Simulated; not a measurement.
From formation energies to a reaction energy: MgZnO2

Theory: DFT PBE, scalar-relativistic, plane waves, PAW. All cells share a 420 eV cutoff and Γ-centred k meshes spaced at most about 0.3 Å⁻¹ (2π included). No spin polarisation.

The zero of energy is the elements' standard structures at the same level (O₂ as a molecule); no fitted shifts are applied.

These are static total energies at zero pressure.

A trial structure of MgZnO2 (reached from: Mg and Zn ordered on rock salt sites; relaxed: space group P4/mmm (No. 123), a = 3.040 Å, c = 4.288 Å) has a formation energy of -1.984 eV/atom. At its composition the lowest mixture among the elements and 18 reference phases computed alike (known compounds that weren't computed, and may change it: Mg21Zn25, Mg4Zn7) consists of these:

```tsv
phase	source	ΔE_f (eV/atom)
MgO (Fm-3m)	Materials Project	-2.685
ZnO (P6_3mc)	COD	-1.424
```

Q: Write the balanced decomposition and find its energy per atom, per formula unit and per mole of formula units.

A: Balancing Mg, Zn and O gives MgZnO2 → MgO + ZnO. The left side holds 4 atoms, and the products take 2/4 (MgO) and 2/4 (ZnO) of them. The mixture therefore lies at 2/4 × (-2.685) + 2/4 × (-1.424) = -2.055 eV/atom. The reaction energy is -2.055 − (-1.984) = -0.071 eV/atom. Times 4 atoms that is -0.284 eV per MgZnO2, and times 96.485 it is -27 kJ per mole of MgZnO2. Decomposition is downhill, so the trial structure is unstable against this mixture.
